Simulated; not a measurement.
Two states of Mn$_{3}$IrN

```xyz
5
Lattice="5.6013 0.0000 0.0000 0.0710 3.9090 0.0000 0.0000 0.0000 18.3450" Properties=species:S:1:pos:R:3 pbc="T T T"
Ir    0.7126    3.8894    8.5076
Mn    4.8900    2.0505    9.8450
Mn    2.0486    1.9771    9.7730
Mn    3.5258    0.0444    8.5633
N     3.5681    1.8824    8.5000
```

Level: r2SCAN, dipole correction along c; 500 eV; 3×5×1 Γ-centred mesh; fermi-dirac occupations (width 0.1 eV); the program, fixed geometry.

State A: Mn2 down, Mn3 up, Mn4 down (collinear spin). State B: Ir1 up, Mn2 up, Mn3 up, Mn4 down (collinear spin).

Problem. Compare the two self-consistent states.

Solution. State B is lower by 34.4 meV an atom at zero smearing; in free energy at this smearing B lies -32.2 meV an atom from A.

```json
{"state": "A", "free energy (meV/atom)": "32.2", "largest moment in a small sphere (μB)": "3.46", "net moment (μB/cell)": "4.31", "gap on mesh (eV)": "metal", "pressure (GPa)": "-1.6", "largest force (eV/Å)": "2.71"}
{"state": "B", "free energy (meV/atom)": "0.0", "largest moment in a small sphere (μB)": "3.50", "net moment (μB/cell)": "5.46", "gap on mesh (eV)": "metal", "pressure (GPa)": "-1.8", "largest force (eV/Å)": "2.49"}
```

Origin: a slab in vacuum, so it need not be a known compound. Caveats: the exchange-correlation potential is rough where the density is thin; semilocal functionals often miss the gap of such magnets; the k mesh is coarse if the cell is a metal; atoms or cell far from equilibrium; stress is the mean over slab and vacuum.

Cost: of two timed runs behind this (inputs of 5 atoms), the shorter took 3.2 min of wall time and the longer 3.3 min, on one thread (processor not recorded). The program was a development build.
